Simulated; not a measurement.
Theory: DFT PBE, scalar-relativistic, plane waves, PAW. All cells share a 420 eV cutoff and Γ-centred k meshes spaced at most about 0.3 Å⁻¹ (about 0.25 or finer for metals, 2π included). No spin polarisation.

These are static total energies at zero pressure.

Two relaxed structures of Ta₂AlN₃:

A.

```xyz
6
Lattice="5.1144 0.0000 0.0000 -2.5572 4.4292 0.0000 0.0000 0.0000 2.9443" Properties=species:S:1:pos:R:3 pbc="T T T"
Ta    0.0000    2.9528    1.4722
Ta    2.5572    1.4764    1.4722
Al    0.0000    0.0000    0.0000
N     1.8801    0.0000    0.0000
N     1.6172    2.8010    0.0000
N    -0.9400    1.6282    0.0000
```

B.

```xyz
6
Lattice="2.9283 0.0000 0.0000 -1.4641 2.5359 0.0000 0.0000 0.0000 8.3660" Properties=species:S:1:pos:R:3 pbc="T T T"
Ta    0.0000    0.0000    1.4486
Ta    0.0000    0.0000    6.9174
Al    0.0000    0.0000    4.1830
N     1.4641    0.8453    0.0000
N     1.4641    0.8453    2.9000
N     1.4641    0.8453    5.4660
```

Problem. Which is lower in energy, and by how much?

Solution. B is lower, by 39 meV/atom. A has space group P-62m (No. 189), 11.1 Å³/atom and no gap on its mesh; B has Ta and Al ordered on tungsten carbide sites, space group P-6m2 (No. 187), 10.4 Å³/atom and no gap. Counting N atoms around Al and Ta (those within 1.25 times the shortest such distance or 1.15 times the sum of covalent radii), A has Ta 6, Al 3 and B has Ta 6, Al 6. The denser one is the lower, and pressure would at first widen the difference. In A, Ta is surrounded by 6 N at 2.19 Å and 5 Ta at 2.94–2.95 Å; Al is surrounded by 3 N at 1.88 Å; around N lie 1 Al at 1.88 Å and 4 Ta at 2.19 Å. In B, Ta is surrounded by 6 N at 2.23 Å, 1 Al at 2.73 Å and 7 Ta at 2.90–2.93 Å; around Al lie 6 N at 2.12 Å and 2 Ta at 2.73 Å; N on a site of symmetry -6m2 has 6 Ta at 2.23 Å; 1 more site not described. Both come from invented guesses.

Spin–orbit coupling, which can matter for Ta, is left out. Cells relaxed within their symmetry can be saddle points.
